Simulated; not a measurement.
The calculation used an electronic-structure code, DFT PBE, scalar-relativistic, plane waves, PAW. All cells share a 420 eV cutoff and Γ-centred k meshes spaced about 0.3 Å⁻¹ or finer (0.25 for metals, 2π included). No spin polarisation.

All energies are static (0 K, no zero-point motion).

Two relaxed structures of MgZn2O3:

A.

```cif
data_structure
_symmetry_space_group_name_H-M 'I-4m2'
_symmetry_Int_Tables_number 119
_cell_length_a 3.2763
_cell_length_b 3.2763
_cell_length_c 13.7152
_cell_angle_alpha 90.000
_cell_angle_beta 90.000
_cell_angle_gamma 90.000
_cell_volume 147.22
loop_
_atom_site_label
_atom_site_type_symbol
_atom_site_symmetry_multiplicity
_atom_site_Wyckoff_symbol
_atom_site_fract_x
_atom_site_fract_y
_atom_site_fract_z
_atom_site_occupancy
Mg1 Mg 2 a 0.00000 0.00000 0.00000 1
Zn1 Zn 4 e 0.50000 0.50000 0.16613 1
O1 O 2 c 0.00000 0.50000 0.25000 1
O2 O 4 f 0.50000 0.00000 0.08183 1
```

B.

```cif
data_structure
_symmetry_space_group_name_H-M 'Cmc2_1'
_symmetry_Int_Tables_number 36
_cell_length_a 9.8472
_cell_length_b 5.6854
_cell_length_c 5.2621
_cell_angle_alpha 90.000
_cell_angle_beta 90.000
_cell_angle_gamma 90.000
_cell_volume 294.60
loop_
_atom_site_label
_atom_site_type_symbol
_atom_site_symmetry_multiplicity
_atom_site_Wyckoff_symbol
_atom_site_fract_x
_atom_site_fract_y
_atom_site_fract_z
_atom_site_occupancy
Mg1 Mg 4 a 0.50000 0.16855 0.50112 1
Zn1 Zn 8 b 0.33335 0.33204 0.99847 1
O1 O 8 b 0.33430 0.33352 0.38096 1
O2 O 4 a 0.50000 0.16280 0.88003 1
```

Question: Which form is favoured at zero pressure, and by what margin per atom?

Answer: B is lower, by 14 meV/atom. A has Mg and Zn ordered on zinc blende sites, space group I-4m2 (No. 119), 12.3 Å³/atom and a gap of 1.41 eV on its mesh; B has Mg and Zn ordered on wurtzite sites, space group Cmc2_1 (No. 36), 12.3 Å³/atom and a gap of 1.62 eV. Counting O atoms around Mg and Zn (those within 1.25 times the shortest such distance or 1.15 times the sum of covalent radii), A and B both have Mg 4, Zn 4. Both come from trial cells of a structure search.

Kohn–Sham gaps at this level usually fall short of measured ones. With atoms moved at random, A and B came back.

Wall times, where recorded: PBE cell relaxation (2 runs, 6 to 12 atoms), 3.3 to 4.8 min each on one thread; PBE phonon run, 20 min on 3 threads. They ran on Intel Xeon Platinum 8259CL (Skylake/Cascade Lake). Launch command of the longest: `dft run input.yaml --threads 3 --pin off --max-ram 7680MiB --backend cpu --events-out ev --progress --plain --runs-dir out`. This isn't a like-for-like benchmark. The hosts were shared with other jobs. The program was a development build.
